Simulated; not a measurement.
Computed with DFT PBE, scalar-relativistic, plane waves, PAW. All cells share a 420 eV cutoff and Γ-centred k meshes spaced about 0.3 Å⁻¹ or finer (0.25 for metals, 2π included). No spin polarisation in the final relaxations.

These are static total energies at zero pressure. All come from trial cells, and lower structures may exist.

**Question.** These unrelaxed guesses for Mg₄S are each relaxed within their symmetry. Order them by the energy at which they end, lowest first.
A.

```xyz
10
Lattice="3.4000 0.0000 0.0000 -1.7000 2.9445 0.0000 0.0000 0.0000 18.8000" Properties=species:S:1:pos:R:3 pbc="T T T"
Mg    0.0000    0.0000   13.9308
Mg    1.7000    0.9815   11.6748
Mg    0.0000    0.0000    0.0000
Mg    1.7000    0.9815    2.5944
Mg    0.0000    1.9630   16.2056
Mg    0.0000    0.0000    4.8692
Mg    0.0000    1.9630    7.1252
Mg    0.0000    0.0000    9.4000
S     0.0000    1.9630    1.2972
S     1.7000    0.9815   17.5028
```

B.

```xyz
5
Lattice="-1.6202 1.6202 10.1995 1.6202 -1.6202 10.1995 1.6202 1.6202 -10.1995" Properties=species:S:1:pos:R:3 pbc="T T T"
Mg    0.0000    0.0000    8.2519
Mg    0.0000    0.0000   16.4172
Mg    0.0000    0.0000    3.9817
Mg    0.0000    0.0000   12.1470
S     0.0000    0.0000    0.0000
```

C.

```xyz
10
Lattice="4.7585 0.0000 0.0000 0.0000 4.7585 0.0000 0.0000 0.0000 7.7587" Properties=species:S:1:pos:R:3 pbc="T T T"
Mg    0.0000    0.0000    0.0000
Mg    2.3792    2.3792    0.0000
Mg    2.3792    0.0000    3.1493
Mg    0.0000    2.3792    4.6094
Mg    0.0000    0.0000    3.8794
Mg    2.3792    2.3792    3.8794
Mg    2.3792    0.0000    0.8335
Mg    0.0000    2.3792    6.9252
S     2.3792    0.0000    4.6807
S     0.0000    2.3792    3.0780
```

D.

```xyz
5
Lattice="3.4000 0.0000 0.0000 -1.7000 2.9445 0.0000 0.0000 0.0000 9.4000" Properties=species:S:1:pos:R:3 pbc="T T T"
Mg    0.0000    1.9630    1.4100
Mg    1.7000    0.9815    7.9900
Mg    1.7000    0.9815    3.5720
Mg    0.0000    1.9630    5.8280
S     0.0000    0.0000    0.0000
```

**Answer.** A (ends in P-3m1, 0 meV/atom), D (ends in P-3m1, 38 meV/atom), C (ends in P4/mmm, 78 meV/atom), B (ends in I4/mmm, 148 meV/atom).

Cells relaxed within their symmetry can be saddle points. Some candidate types were left out of the draw beforehand, so a known form may be missing.

Timing: 8 of the runs behind this (PBE cell relaxation; inputs of 5 to 10 atoms) took 17 s to 5.8 min of wall time each (median 77 s), on one thread of AMD EPYC (Zen 3). Launch command: `dft run input.yaml --threads 1 --pin off --max-ram 2560MiB --backend cpu --events-out ev --progress --plain --runs-dir out`. The hosts were shared with other jobs. The program was a development build.
